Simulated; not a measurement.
All numbers below come from DFT PBE, scalar-relativistic, plane waves, PAW. All cells share a 420 eV cutoff and Γ-centred k meshes spaced at most about 0.3 Å⁻¹ (about 0.25 or finer for metals, 2π included). No spin polarisation.

These are static total energies at zero pressure.

Compare these two cells of GaCu3W, each relaxed at this level.

A.

```yaml
crystal:
  lattice:
    - [-1.36149, 1.36149, 9.04174]
    - [1.36149, -1.36149, 9.04174]
    - [1.36149, 1.36149, -9.04174]
  atoms:
    - { symbol: Ga, position: [0.45736, 0.45736, 0.00000] }
    - { symbol: Cu, position: [0.64788, 0.64788, 0.00000] }
    - { symbol: Cu, position: [0.23907, 0.23907, 0.00000] }
    - { symbol: Cu, position: [0.05579, 0.05579, 0.00000] }
    - { symbol: W, position: [0.84301, 0.84301, 0.00000] }
```

B.

```yaml
crystal:
  lattice:
    - [3.26159, 0.00000, 0.00000]
    - [0.00000, 3.26159, 0.00000]
    - [0.00000, 0.00000, 6.77190]
  atoms:
    - { symbol: Ga, position: [0.00000, 0.00000, 0.91656] }
    - { symbol: Cu, position: [0.50000, 0.00000, 0.38859] }
    - { symbol: Cu, position: [0.00000, 0.50000, 0.38859] }
    - { symbol: Cu, position: [0.50000, 0.50000, 0.09820] }
    - { symbol: W, position: [0.50000, 0.50000, 0.69653] }
```

Question: Which is lower in energy, and by how much?

Answer: A is lower, by 0.39 eV/atom. A has space group I4mm (No. 107), 13.4 Å³/atom and no gap on its mesh; B has space group P4mm (No. 99), 14.4 Å³/atom and no gap. Counting all near atoms (those within 1.25 times the shortest distance at each site; a plus sign parts nearer from farther groups; a slash parts the counts of unlike sites), A has Ga 12, Cu 12, W 12 and B has Ga 8+4, Cu 4+4/9, W 9+4. The denser one is the lower, and pressure would at first widen the difference. Even the lower one lies +0.12 eV/atom against the reference forms of the elements (uncorrected), so neither is stable at this level. In A, around Ga lie 4 Cu at 2.62 Å, 4 Ga at 2.72 Å and 4 W at 2.83 Å; around Cu on its first site lie 8 Cu at 2.54–2.55 Å and 4 Cu at 2.72 Å; W is surrounded by 4 Cu at 2.69 Å, 4 W at 2.72 Å and 4 Ga at 2.83 Å; 2 more sites not described. In B, Ga is surrounded by 4 Cu at 2.61 Å and 4 W at 2.75 Å; around Cu on a site of symmetry 2mm lie 4 Cu at 2.31 Å, 2 Cu at 2.55 Å and 2 W at 2.65 Å; W is surrounded by 5 Cu at 2.65–2.72 Å, 4 Ga at 2.75 Å and 4 W at 3.26 Å; 1 more site not described. Origin: A, invented, then shaken at random and relaxed again; B, invented. Shaken at random and relaxed again, B falls into A, 0.39 eV/atom lower, so it is a saddle point or a shallow minimum.

These runs have no spin–orbit coupling, which can matter for W. Cells without such a test can be saddle points.
